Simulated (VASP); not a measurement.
# In2SbAs (P1) in VASP: a series of runs

Runs on In2SbAs. Level: PBEsol. Tasks: band structure.

Program: VASP 6.6.1. These are calculated values, not measurements. Logs are shortened: lines on timing, memory, paths and dates and some standing lists are left out, and cuts for length are marked.

## Step 1: Starting point

The typed cell holds 16 atoms: a = 7.740 Å, b = 7.725 Å, c = 8.935 Å, α = 89.83°, β = 106.81°, γ = 99.87°.

The cell comes from a database or a generator and needn't be the stable form of this composition.

## Step 2: Band structure, PBEsol

INCAR

```
SYSTEM = In2SbAs
PREC     = Accurate       ! precision mode
ENCUT    = 520            ! plane-wave cutoff, eV
EDIFF    = 1E-7           ! SCF threshold, eV
ISMEAR   = 0              ! smearing method
SIGMA    = 0.02           ! smearing width, eV
LREAL    = .FALSE.        ! projectors in reciprocal space
LASPH    = .TRUE.         ! aspherical terms in the spheres
NELM     = 80             ! most SCF steps
ALGO     = Fast           ! electronic algorithm
ISIF     = 2              ! what is computed and relaxed
LWAVE    = .FALSE.        ! write WAVECAR
LCHARG   = .FALSE.        ! write CHGCAR
GGA      = PS             ! functional
NBANDS   = 86             ! bands
KPAR     = 2
```

KPOINTS

```
Automatic mesh
0
G
  2 2 2
  0 0 0
```

POSCAR

```
In2SbAs                                 
1.0
   -3.1435328784     -6.3260607791     -3.1635531709
   -6.2975892172      3.1721732275      3.1556808142
   -0.0107496034      6.3239317454     -6.3121554231
  In              Sb              As            
     8     4     4
Direct
     0.6411372202792888    0.4531341339962907    0.6597526355501397
     0.1150658898920843    0.2022360016236597    0.7782979638557628
     0.6411372202792888    0.4531341339962907    0.1597526355501398
     0.1150658898920843    0.2022360016236597    0.2782979638557628
     0.6103421771013572    0.9224266380360816    0.9024362732138851
     0.6103421771013572    0.9224266380360816    0.4024362732138854
     0.1362024792180848    0.6756937511241136    0.5338439707972946
     0.1362024792180848    0.6756937511241136    0.0338439707972945
     0.4999428144516664    0.2528319232661438    0.8751527335283711
     0.4999428144516664    0.2528319232661438    0.3751527335283711
     0.9951667059686603    0.9920606990502737    0.4990466726074457
     0.9951667059686603    0.9920606990502737    0.9990466726074460
     0.4983018138876446    0.7439228895757788    0.6250872236020509
     0.0038408992012141    0.5076939633276580    0.7513825268450498
     0.4983018138876446    0.7439228895757788    0.1250872236020509
     0.0038408992012141    0.5076939633276580    0.2513825268450499
```

KPOINTS_OPT

```
path XGY,LGZ,NGM,RG
15
line-mode
reciprocal
 0.0000000000  0.0000000000 -0.5000000000  X
 0.0000000000  0.0000000000  0.0000000000  G

 0.0000000000  0.0000000000  0.0000000000  G
 0.0000000000  0.5000000000  0.0000000000  Y

 0.0000000000  0.5000000000 -0.5000000000  L
 0.0000000000  0.0000000000  0.0000000000  G

 0.0000000000  0.0000000000  0.0000000000  G
 0.5000000000 -0.5000000000  0.0000000000  Z

 0.5000000000 -0.5000000000 -0.5000000000  N
 0.0000000000  0.0000000000  0.0000000000  G

 0.0000000000  0.0000000000  0.0000000000  G
 0.5000000000  0.0000000000  0.0000000000  M

 0.5000000000  0.0000000000 -0.5000000000  R
 0.0000000000  0.0000000000  0.0000000000  G
```

Potentials or basis: VASP PAW PBE potentials, release 64 (In_d, Sb, As).

On the command line:

```
cat potpaw_PBE.64/In_d/POTCAR potpaw_PBE.64/Sb/POTCAR potpaw_PBE.64/As/POTCAR > POTCAR
mpirun -np 8 vasp_std > vasp.out
```

OUTCAR:

```text
SYSTEM = In2SbAs
   PREC = Accurate
   ENCUT = 520
   EDIFF = 1E-7
   ISMEAR = 0
   LREAL = .FALSE.
   LASPH = .TRUE.
   NELM = 80
   ISIF = 2
   GGA = PS

 ion  position               nearest neighbor table
   1  0.641  0.453  0.660-  14 2.64  13 2.65  10 2.81   9 2.81
   2  0.115  0.202  0.778-  14 2.63   9 2.81  11 2.81  12 2.81
   3  0.641  0.453  0.160-  16 2.64  15 2.65   9 2.81  10 2.81
   4  0.115  0.202  0.278-  16 2.63  10 2.81  12 2.81  11 2.81
   5  0.610  0.922  0.902-  13 2.68  15 2.68  12 2.81   9 2.82
   6  0.610  0.922  0.402-  15 2.68  13 2.68  11 2.81  10 2.82
[... 8 lines left out ...]
  15  0.498  0.744  0.125-   8 2.64   3 2.65   6 2.68   5 2.68
  16  0.004  0.508  0.251-   4 2.63   3 2.64   7 2.68   8 2.68

  LATTYP: Found a triclinic cell.
 ALAT       =    11.7939754579
 B/A-ratio  =     1.9981059851
 C/A-ratio  =     0.8467814160
 COS(alpha) =     0.0004675418
 COS(beta)  =     0.5932588525
 COS(gamma) =     0.7846067753

  Lattice vectors:

 A1 = (  -6.2868396138,  -3.1517585179,   9.4678362373)
 A2 = ( -18.8714945878, -12.6317068486,   6.2964107097)
 A3 = (   3.1542824818,   0.0021290337,   9.4757085940)

Analysis of symmetry for initial positions (statically):
=====================================================================
 Subroutine PRICEL returns following result:

  LATTYP: Found a triclinic cell.
 ALAT       =     9.9869192380
 B/A-ratio  =     1.3415629516
 C/A-ratio  =     1.9480355644
 COS(alpha) =     0.0005536511
 COS(beta)  =     0.5639151327
 COS(gamma) =     0.8204685445

  Lattice vectors:

 A1 = (   3.1542824818,   0.0021290337,   9.4757085940)
 A2 = (  -3.1433067354,   3.1743022612,  12.6313894082)
 A3 = (  15.7548357179,  -9.5041832940,   6.3204246772)

   2 primitive cells build up your supercell.

 Routine SETGRP: Setting up the symmetry group for a
 triclinic supercell.

 Subroutine GETGRP returns: Found  1 space group operations
 (whereof  1 operations were pure point group operations)
 out of a pool of  2 trial point group operations.

The static configuration has the point symmetry C_1 .

Analysis of symmetry for dynamics (positions and initial velocities):
=====================================================================
 Subroutine PRICEL returns following result:

  LATTYP: Found a triclinic cell.
 ALAT       =     9.9869192380
 B/A-ratio  =     1.3415629516
 C/A-ratio  =     1.9480355644
 COS(alpha) =     0.0005536511
 COS(beta)  =     0.5639151327
 COS(gamma) =     0.8204685445

  Lattice vectors:

 A1 = (   3.1542824818,   0.0021290337,   9.4757085940)
 A2 = (  -3.1433067354,   3.1743022612,  12.6313894082)
 A3 = (  15.7548357179,  -9.5041832940,   6.3204246772)

   2 primitive cells build up your supercell.

 Routine SETGRP: Setting up the symmetry group for a
 triclinic supercell.

 Subroutine GETGRP returns: Found  1 space group operations
 (whereof  1 operations were pure point group operations)
 out of a pool of  2 trial point group operations.

The dynamic configuration has the point symmetry C_1 .

 Subroutine INISYM returns: Found  1 space group operations
 (whereof  1 operations are pure point group operations),
 and found     2 'primitive' translations

----------------------------------------------------------------------------------------

                                     Primitive cell

  volume of cell :     251.6217

  direct lattice vectors                    reciprocal lattice vectors
     3.154282482  0.002129034  9.475708594     0.556843694  0.869847334 -0.080025070
    -3.143306735  3.174302261 12.631389408    -0.357967194 -0.514072544  0.119275948
    15.754835718 -9.504183294  6.320424677    -0.119432728 -0.276717065  0.039819049

  length of vectors
     9.986919238 13.398080850 19.454873854     1.035911819  0.637681617  0.304009979

  position of ions in fractional coordinates (direct lattice)
     0.017421137  0.378672473  0.962769169
     0.662090552  0.549307706  0.673535852
     0.219795762  0.754050254  0.415811808
     0.573952719  0.085127785  0.204717017
     0.498484777  0.751992247  0.249580162
     0.036052395  0.976540832  0.992240067
     0.518487755  0.236781251  0.746429181
     0.973714903  0.517527453  0.504916745

  ion indices of the primitive-cell ions
   primitive index   ion index
                 1           1
                 2           2
                 3           5
                 4           7
                 5           9
                 6          11
                 7          13
                 8          14

----------------------------------------------------------------------------------------

 KPOINTS: Automatic mesh

Automatic generation of k-mesh.
 Grid dimensions read from file:
 generate k-points for:    2    2    2

 Generating k-lattice:

  Cartesian coordinates                     Fractional coordinates (reciprocal lattice)
    -0.039721886 -0.039528862 -0.039534963     0.500000000 -0.000000000  0.000000000
    -0.059550869  0.019680793  0.019818926     0.000000000  0.500000000 -0.000000000
    -0.009863705  0.029650404 -0.049489725    -0.000000000  0.000000000  0.500000000

  Length of vectors
     0.068581138  0.065775599  0.058529241

  Shift w.r.t. Gamma in fractional coordinates (k-lattice)
     0.000000000  0.000000000  0.000000000

 Subroutine IBZKPT returns following result:
 ===========================================

 Found      8 irreducible k-points:

 Following reciprocal coordinates:
            Coordinates               Weight
  0.000000  0.000000  0.000000      1.000000
  0.500000 -0.000000  0.000000      1.000000
  0.000000  0.500000 -0.000000      1.000000
  0.500000  0.500000  0.000000      1.000000
  0.000000  0.000000  0.500000      1.000000
  0.500000 -0.000000  0.500000      1.000000
  0.000000  0.500000  0.500000      1.000000
  0.500000  0.500000  0.500000      1.000000
   k-points           NKPTS =      8   k-points in BZ     NKDIM =      8   number of bands    NBANDS=     88
   number of dos      NEDOS =    301   number of ions     NIONS =     16
   total plane-waves  NPLWV = 252000
   dimension x,y,z NGX =    60 NGY =   60 NGZ =   70
   dimension x,y,z NGXF=   120 NGYF=  120 NGZF=  140
   ions per type =               8   4   4
   NGX,Y,Z   is equivalent  to a cutoff of  12.89, 12.91, 13.02 a.u.
   NGXF,Y,Z  is equivalent  to a cutoff of  25.77, 25.82, 26.05 a.u.
 SYSTEM =  In2SbAs
   PREC   = accura    normal or accurate (medium, high low for compatibility)
   ISTART =      0    job   : 0-new  1-cont  2-samecut
   ICHARG =      2    charge: 1-file 2-atom 10-const
   ISPIN  =      1    spin polarized calculation?
   LNONCOLLINEAR =      F non collinear calculations
   LSORBIT =      F    spin-orbit coupling
   LASPH  =      T    aspherical Exc in radial PAW
   ENCUT  =  520.0 eV  38.22 Ry    6.18 a.u.  14.39 14.36 16.61*2*pi/ulx,y,z
   NELM   =     80;   NELMIN=  2; NELMDL= -5     # of ELM steps
   EDIFF  = 0.1E-06   stopping-criterion for ELM
   LREAL  =      F    real-space projection
   EDIFFG = 0.1E-05   stopping-criterion for IOM
   NSW    =      0    number of steps for IOM
   IBRION =     -1    ionic relax: 0-MD 1-quasi-New 2-CG
   NFREE  =      0    steps in history (QN), initial steepest desc. (CG)
   ISIF   =      2    stress and relaxation
   ISYM   =      2    0-nonsym 1-usesym 2-fastsym
   POTIM  = 0.5000    time-step for ionic-motion
   TEBEG  =    0.0;   TEEND  =   0.0 temperature during run
   PSTRESS=    0.0 pullay stress
   NELECT =     144.0000    total number of electrons
   NUPDOWN=      -1.0000    fix difference up-down
   EMIN   =  10.00;   EMAX   =-10.00  energy-range for DOS
   EFERMI =   0.00;   METHOD = LEGACY
   ISMEAR =     0;   SIGMA  =   0.02  broadening in eV -4-tet -1-fermi 0-gaus
   EFERMI_NEDOS =   21; number of points for ismear=-14 and -15
   IALGO  =     68    algorithm
   IMIX   =      4    mixing-type and parameters
     AMIX     =   0.40;   BMIX     =  1.00
     AMIX_MAG =   1.60;   BMIX_MAG =  1.00
  volume/ion in A,a.u.               =      31.45       212.25
  Fermi-wavevector in a.u.,A,eV,Ry     =   1.078788  2.038615 15.834249  1.163784
  Thomas-Fermi vector in A             =   2.214736
   LORBIT       =      0    0 simple, 1 ext, 2 COOP (PROOUT), +10 PAW based schemes
   GGA     = PS    functional components
   LHFCALC =     F    Hartree Fock is set to
   AEXX    =    0.0000 exact exchange contribution
   IVDW    =     0    specifies the selected vdW correction
   LEPSILON=     F    determine dielectric tensor
   LRPA    =     F    only Hartree local field effects (RPA)
 non-spin polarized calculation
 RMM-DIIS sequential band-by-band and
 Gauss-broadening in eV      SIGMA  =   0.02
  energy-cutoff  :      520.00
  volume of cell :      503.24
 maximum number of plane-waves:     13574
 NGX is ok and might be reduce to    60
   NGX = 29   NGY = 29   NGZ = 33

 number of electron     143.9999995 magnetization

 Free energy of the ion-electron system (eV)
  ---------------------------------------------------
  ext. energy  EPLUGINS =         0.00000000
  ---------------------------------------------------
  free energy    TOTEN  =       -64.17973050 eV

  energy without entropy =      -64.17972882  energy(sigma->0) =      -64.17972966

 E-fermi :   4.5377     XC(G=0):  -8.9745

 val. band max:        4.4832094110   @ k =   0.0000   0.0000   0.0000
 cond. band min:       4.5921970462   @ k =   0.0000   0.0000   0.0000
 fundamental gap:      0.1089876352
 Fermi energy:         4.5377032361

 k-point     1 :       0.0000    0.0000    0.0000
  band No.  band energies     occupation
      1     -10.0628      2.00000
      2     -10.0515      2.00000
      3     -10.0489      2.00000
      4     -10.0220      2.00000
      5      -9.9730      2.00000
      6      -9.9613      2.00000
[... 685 lines left out ...]
     83       7.2961      0.00000
     84       7.2962      0.00000
 [bands above 84 left out]

------------------------ aborting loop because EDIFF is reached ----------------------------------------

  FORCE on cell =-STRESS in cart. coord.  units (eV):
  Direction    XX          YY          ZZ          XY          YZ          ZX
  --------------------------------------------------------------------------------------
  -------------------------------------------------------------------------------------
  Total       -0.0663586     -0.0721017     -0.0613283      0.0002338      0.0007896     -0.0079907
  in kB       -0.2112660     -0.2295503     -0.1952510      0.0007442      0.0025139     -0.0254401
  external PRESSURE =      -0.2120224 kB  Pullay stress =       0.0000000 kB

 VOLUME and BASIS-vectors are now :
 -----------------------------------------------------------------------------
  energy-cutoff  :      520.00
  volume of cell :      503.24
      direct lattice vectors                 reciprocal lattice vectors
    -3.143532878 -6.326060779 -3.163553171    -0.079443773 -0.079057725 -0.079069927
    -6.297589217  3.172173228  3.155680814    -0.119101739  0.039361586  0.039637851
    -0.010749603  6.323931745 -6.312155423    -0.019727409  0.059300808 -0.098979451

 POSITION                                       TOTAL-FORCE (eV/Angst)
 -----------------------------------------------------------------------------------
     -4.87618      1.55378     -4.76279         0.001919      0.001481      0.001216
     -1.64368      4.83552     -4.63856        -0.001159     -0.000996     -0.000609
     -4.87081     -1.60819     -1.60671         0.001919      0.001481      0.001216
     -1.63830      1.67355     -1.48248        -0.001159     -0.000996     -0.000609
     -7.73740      4.77198     -4.71628         0.000793     -0.001191     -0.001780
     -7.73202      1.61001     -1.56021         0.000793     -0.001191     -0.001780
[... 8 lines left out ...]
     -6.25269     -0.00139     -0.01839         0.000808     -0.001273     -0.001476
     -3.21202      3.17592      0.00320        -0.001991      0.000550     -0.000010
 -----------------------------------------------------------------------------------
    total drift:                               -0.002404     -0.000544     -0.000114

  FREE ENERGIE OF THE ION-ELECTRON SYSTEM (eV)
  ---------------------------------------------------
  free  energy   TOTEN  =       -64.1797305000 eV

  energy  without entropy=      -64.1797288165  energy(sigma->0) =      -64.17972966
```

It took 13 min on 8 MPI ranks of Intel Xeon Platinum 8488C (Sapphire Rapids), shared host; peak memory 0.39 GiB.

What came out:

```
Free energy             : -64.1797 eV
Pressure                : 0.0 GPa
Band gap along the path : none (metal or under the smearing width)
```

Forces on the atoms (eV/Å):
```
In   0.002  0.001  0.001
In  -0.001 -0.001 -0.001
In   0.002  0.001  0.001
In  -0.001 -0.001 -0.001
In   0.001 -0.001 -0.002
In   0.001 -0.001 -0.002
In  -0.001  0.001  0.001
In  -0.001  0.001  0.001
Sb   0.002  0.000  0.000
Sb   0.002  0.000  0.000
Sb  -0.001  0.001  0.001
Sb  -0.001  0.001  0.001
As   0.001 -0.001 -0.001
As  -0.002  0.001  0.000
As   0.001 -0.001 -0.001
As  -0.002  0.001  0.000
```

Levels at the corners of the path, in eV from the Fermi level:
| point | band 68 | band 69 | band 70 | band 71 | band 72 | band 73 | band 74 | band 75 | band 76 | band 77 |
| --- | --- | --- | --- | --- | --- | --- | --- | --- | --- | --- |
| X | -1.56 | -1.07 | -1.07 | -0.54 | -0.54 | 1.55 | 1.55 | 2.14 | 2.14 | 2.38 |
| Γ | -1.02 | -0.84 | -0.52 | -0.11 | -0.05 | 0.05 | 0.50 | 1.91 | 1.96 | 2.26 |
| Γ | -1.02 | -0.84 | -0.52 | -0.11 | -0.05 | 0.05 | 0.50 | 1.91 | 1.96 | 2.26 |
| Y | -1.02 | -0.96 | -0.96 | -0.92 | -0.65 | 0.53 | 1.31 | 1.52 | 1.56 | 1.63 |
| L | -1.53 | -0.94 | -0.94 | -0.73 | -0.73 | 1.50 | 1.50 | 1.98 | 1.98 | 2.38 |
| Γ | -1.02 | -0.84 | -0.52 | -0.11 | -0.05 | 0.05 | 0.50 | 1.91 | 1.96 | 2.26 |
| Γ | -1.02 | -0.84 | -0.52 | -0.11 | -0.05 | 0.05 | 0.50 | 1.91 | 1.96 | 2.26 |
| Z | -1.56 | -1.02 | -0.98 | -0.83 | -0.32 | 0.50 | 1.30 | 1.33 | 1.51 | 1.52 |
| N | -1.66 | -1.46 | -1.46 | -1.25 | -1.25 | 1.90 | 1.90 | 1.93 | 1.93 | 2.13 |
| Γ | -1.02 | -0.84 | -0.52 | -0.11 | -0.05 | 0.05 | 0.50 | 1.91 | 1.96 | 2.26 |
| Γ | -1.02 | -0.84 | -0.52 | -0.11 | -0.05 | 0.05 | 0.50 | 1.91 | 1.96 | 2.26 |
| M | -1.02 | -0.64 | -0.60 | -0.53 | -0.35 | 0.36 | 0.74 | 1.11 | 1.39 | 1.58 |
| R | -1.45 | -1.28 | -1.28 | -1.00 | -1.00 | 1.85 | 1.85 | 1.97 | 1.97 | 2.16 |
| Γ | -1.02 | -0.84 | -0.52 | -0.11 | -0.05 | 0.05 | 0.50 | 1.91 | 1.96 | 2.26 |

Caveat: the k mesh is coarse (spacing up to 0.43 Å⁻¹), so the values aren't converged; the PAW data sets were made with another functional, which shifts forces and pressure a little; spin-orbit coupling is left out, which moves the levels of the heavy elements.

[end of part 1 of 2]
